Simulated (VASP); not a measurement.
MgS: relaxation of the atoms with PBE

Slab: MgS, a slab with vacuum.

```xyz
10
Lattice="3.6935 0.0000 0.0000 0.0000 5.2234 0.0000 0.0000 0.0000 21.3870" Properties=species:S:1:pos:R:3 pbc="T T T"
Mg    0.0000    0.0000    7.0000
Mg    1.8468    2.6117    8.8467
Mg    0.0000    0.0000   10.6935
Mg    1.8468    2.6117   12.5402
Mg    0.0000    0.0000   14.3870
S     0.0000    2.6117    7.0000
S     1.8468    0.0000    8.8467
S     0.0000    2.6117   10.6935
S     1.8468    0.0000   12.5402
S     0.0000    2.6117   14.3870
```

The cell was built by a generator and needn't be a form met in nature.

```
Program                : VASP 6.6.1
Task                   : relaxation of the atoms
Functional             : PBE
Potentials or basis    : VASP PAW PBE potentials, release 64 (Mg, S)
Cutoff                 : 700 eV
k mesh                 : 7 × 5 × 1
Occupations            : gaussian, width 0.03 eV
Spin                   : no spin polarisation
Dipole correction      : yes
Further INCAR settings : ALGO = Normal; EDIFF = 1e-06; IBRION = 2; EDIFFG = -0.01; NSW = 90
```

```yaml
Energy_gained_by_relaxing: 35.3 meV/atom
Ionic_steps: 10
Largest_force_after_relaxing: 0.009 eV/Å
Band_gap_on_the_k_mesh: 1.42 eV, direct
```

Forces in eV/Å, atoms in the order of the input:
```
Mg   0.000  0.000  0.003
Mg   0.000  0.000  0.008
Mg   0.000  0.000  0.000
Mg   0.000  0.000 -0.008
Mg   0.000  0.000 -0.003
S    0.000  0.000  0.009
S    0.000  0.000 -0.002
S    0.000  0.000  0.000
S    0.000  0.000  0.002
S    0.000  0.000 -0.009
```

The path:
| step | energy change (eV) | largest force (eV/Å) | pressure (GPa) |
| --- | --- | --- | --- |
| 1 | 0.0000 | 1.0846 | -1.30 |
| 2 | -0.1446 | 0.8137 | -1.17 |
| 3 | -0.2914 | 0.5184 | -0.71 |
| 4 | -0.3331 | 0.2787 | -0.65 |
| 5 | -0.3452 | 0.1583 | -0.59 |
| 6 | -0.3513 | 0.0536 | -0.62 |
| 7 | -0.3523 | 0.0199 | -0.64 |
| 8 | -0.3523 | 0.0230 | -0.64 |
| 9 | -0.3525 | 0.0202 | -0.63 |
| 10 | -0.3528 | 0.0094 | -0.60 |

Final structure:
```cif
data_structure
_symmetry_space_group_name_H-M 'P 1'
_symmetry_Int_Tables_number 1
_cell_length_a 3.6935
_cell_length_b 5.2234
_cell_length_c 21.3870
_cell_angle_alpha 90.000
_cell_angle_beta 90.000
_cell_angle_gamma 90.000
_cell_volume 412.61
loop_
_atom_site_label
_atom_site_type_symbol
_atom_site_fract_x
_atom_site_fract_y
_atom_site_fract_z
_atom_site_occupancy
Mg1 Mg 0.00000 0.00000 0.33826 1
Mg2 Mg 0.50000 0.50000 0.40691 1
Mg3 Mg 0.00000 0.00000 0.50000 1
Mg4 Mg 0.50000 0.50000 0.59309 1
Mg5 Mg 0.00000 0.00000 0.66174 1
S1 S 0.00000 0.50000 0.32491 1
S2 S 0.50000 0.00000 0.41402 1
S3 S 0.00000 0.50000 0.50000 1
S4 S 0.50000 0.00000 0.58598 1
S5 S 0.00000 0.50000 0.67509 1
```

Levels at points of the mesh, in eV from the valence-band top:
```tsv
k point	band 16	band 17	band 18	band 19	band 20	band 21	band 22	band 23	band 24	band 25
(0.00, 0.00, 0.00)	-0.91	-0.82	-0.46	-0.01	0.00	1.42	2.07	3.05	4.08	4.10
```

Run time: 9.5 min on 4 MPI ranks on Intel(R) Xeon(R) Platinum 8488C (Sapphire Rapids), with other jobs on the host, peak memory 0.79 GiB a rank.
